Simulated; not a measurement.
# Electric field gradients in AlInSbAs

Level of theory: DFT PBEsol, scalar-relativistic, plane waves, PAW. Cutoff 420 eV, 12×12×12 k-points (Γ-centred), Fermi-Dirac smearing of 0.15 eV. No spin polarisation.

Relaxed structure:
```yaml
crystal:
  lattice:
    - [2.15008, 1.24135, 7.11089]
    - [-2.15008, 1.24135, 7.11089]
    - [0.00000, -2.48270, 7.11089]
  atoms:
    - { symbol: Al, position: [0.99457, 0.99457, 0.99457] }
    - { symbol: In, position: [0.50649, 0.50649, 0.50649] }
    - { symbol: Sb, position: [0.11896, 0.11896, 0.11896] }
    - { symbol: As, position: [0.62998, 0.62998, 0.62998] }
```

The cell was built by swapping an element in a database structure (itself possibly hypothetical) and relaxing; it need not be the stable form of this composition. In a metal these results depend on the k mesh and the smearing. A semilocal functional can close a gap that the real compound has. Spin–orbit coupling is left out, which matters for gradients at heavy nuclei.

Question: Give V_zz (10²¹ V/m²) and the asymmetry η at each distinct site.

Answer:
```json
{"atom": "Al (atom 1)", "V_zz": "-0.122", "η": "0.00"}
{"atom": "In (atom 2)", "V_zz": "0.221", "η": "0.00"}
{"atom": "Sb (atom 3)", "V_zz": "2.24", "η": "0.00"}
{"atom": "As (atom 4)", "V_zz": "0.075", "η": "0.00"}
```

Cost: 1 run of about 0.74 core-minutes, on Intel Xeon Platinum 8259CL (Skylake/Cascade Lake) (shared hosts).